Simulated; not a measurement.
Level of theory: DFT PBE, scalar-relativistic, plane waves, PAW. All cells share a 420 eV cutoff and Γ-centred k meshes spaced about 0.3 Å⁻¹ or finer (0.25 for metals, 2π included). No spin polarisation.

Temperature and zero-point effects are left out.

Compare these two cells of K2In2Ag3, each relaxed at this level.

A.

```xyz
7
Lattice="3.1833 1.8379 5.9807 -3.1833 1.8379 5.9807 0.0000 -3.6758 5.9807" Properties=species:S:1:pos:R:3 pbc="T T T"
K     0.0000    0.0000    8.9710
K     0.0000    0.0000    0.0000
In    0.0000    0.0000    5.2476
In    0.0000    0.0000   12.6945
Ag    0.0000   -1.8379    2.9903
Ag    1.5917    0.9190    2.9903
Ag   -1.5917    0.9190    2.9903
```

B.

```xyz
7
Lattice="5.9831 0.0000 0.0000 -2.9915 5.1815 0.0000 0.0000 0.0000 6.2035" Properties=species:S:1:pos:R:3 pbc="T T T"
K     0.0000    3.4543    0.0000
K     2.9915    1.7272    0.0000
In    0.0000    0.0000    3.1018
In    0.0000    0.0000    0.0000
Ag    2.9915    0.0000    3.1018
Ag   -1.4958    2.5907    3.1018
Ag    1.4958    2.5907    3.1018
```

**Question.** Which is lower in energy, and by how much?

**Answer.** They are level within the accuracy (5 meV/atom apart, with A the lower in these runs). A has space group R-3m (No. 166), 30.0 Å³/atom and no gap on its mesh; B has space group P6/mmm (No. 191), 27.5 Å³/atom and no gap. Counting all near atoms (those within 1.25 times the shortest distance at each site; a plus sign parts nearer from farther groups; a slash parts the counts of unlike sites), A has K 6+2/12, In 3, Ag 8+2 and B has K 12, In 2+6/8, Ag 6+4. Even the lower one lies +0.07 eV/atom against the reference forms of the elements (uncorrected), so neither is stable at this level. In A, around K on its first site lie 6 Ag at 3.18 Å and 2 In at 3.72 Å; In has 3 Ag at 2.91 Å and 4 K at 3.72–3.75 Å; Ag has 2 In at 2.91 Å, 4 Ag at 3.18 Å, 2 K at 3.18 Å and 2 K at 3.51 Å; 1 more site not described. In B, K has 3 In at 3.45 Å, 3 K at 3.45 Å and 6 Ag at 3.55 Å; In on its first site has 6 Ag at 2.99 Å and 2 In at 3.10 Å; around Ag lie 2 In at 2.99 Å, 4 Ag at 2.99 Å and 4 K at 3.55 Å; 1 more site not described. Both come from trial cells of a structure search, whose lowest cell (P6/mmm, 26.1 Å³/atom) lies 108 meV/atom below the lower of the two.

For metals, differences of a few meV/atom aren't resolved. Cells relaxed within their symmetry can be saddle points. Some structure types and database cells were kept out of the candidates from the start, so a known form may be missing.

Timing: 3 of the runs behind this (PBE cell relaxation; inputs of 7 atoms) took 1.8 to 2.3 min of wall time each, on one thread of Arm Neoverse V1. Launch command: `dft run input.yaml --threads 1 --pin off --max-ram 2560MiB --backend cpu --events-out ev --progress --plain --runs-dir out`. The hosts were shared with other jobs. The program was a development build.
